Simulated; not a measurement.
## Cd5B3ClO9 — 35Cl NMR of the central transition

Cell: a COD entry, its atoms then relaxed with PBE in this cell.

```cif
data_Cd5B3ClO9
_symmetry_space_group_name_H-M 'Cm'
_symmetry_Int_Tables_number 8
_cell_length_a 8.1720
_cell_length_b 16.0610
_cell_length_c 3.4741
_cell_angle_alpha 90.000
_cell_angle_beta 99.294
_cell_angle_gamma 90.000
loop_
_atom_site_label
_atom_site_type_symbol
_atom_site_symmetry_multiplicity
_atom_site_Wyckoff_symbol
_atom_site_fract_x
_atom_site_fract_y
_atom_site_fract_z
Cd1 Cd 4 b 0.1377 0.8719 0.4336
Cd3 Cd 4 b 0.5128 0.1758 0.0877
Cd5 Cd 2 a 0.7128 0.0000 0.6899
B6 B 2 a 0.3789 0.0000 0.0262
B7 B 4 b 0.3295 0.6984 0.6630
Cl Cl 2 a 0.9508 0.0000 0.2884
O10 O 4 b 0.3002 0.9238 0.9805
O12 O 2 a 0.5498 0.0000 0.1257
O13 O 4 b 0.6914 0.1467 0.6534
O15 O 4 b 0.4837 0.3197 0.8747
O17 O 4 b 0.3172 0.7707 0.4448
```

One atom of each set is listed; the run and its k-mesh use a cell of 18 atoms with edges of 9.01, 9.01, 3.47 Å.

Method: Kohn–Sham DFT, LDA, plane waves and PAW, scalar-relativistic, 420 eV cutoff, Γ-centred 4×4×7 k-points, Fermi–Dirac smearing 0.02 eV.

35Cl has I = 3/2 and Q = -81.12 mb (Pyykkö 2018); at 18.8 T its Larmor frequency is ν₀ = 78.5 MHz. Only the quadrupole interaction is simulated: positions count from each site's isotropic chemical shift, and shift anisotropy, dipolar and J coupling are left out.

**Question.** What does the 35Cl spectrum (static powder) show for each site?

**Answer.** 

| site | first shell | C_Q (MHz) | η | P_Q (MHz) | δ_QIS (ppm) | breadth (kHz) |
| --- | --- | --- | --- | --- | --- | --- |
| Cl | 4 Cd at 2.56–2.61 Å | -9.39 | 0.60 | 9.94 | -401 | 226 |

δ_QIS = −(ν_Q²/30ν₀²)[I(I+1) − 3/4](1 + η²/3) × 10⁶ ppm with ν_Q = 3|C_Q|/[2I(2I−1)]; it falls as 1/B₀² in ppm, and the breadth as 1/B₀ in kHz.

At this cell the LDA pressure is -5 GPa, so with LDA the cell would shrink if it were relaxed. Without spin–orbit coupling (the program notes it for Cd) the gradients can shift by some per cent, and by up to a factor of two, as the program warns.

Run time: the run behind this (18 atoms in its input) needed 2.1 min on one thread of Intel Xeon Platinum 8375C (Ice Lake). Command: `dft run input.yaml --threads 1 --pin off --max-ram 3072MiB --backend cpu --events-out ev --progress --plain --runs-dir out`. The host was shared, and the program was a development build.
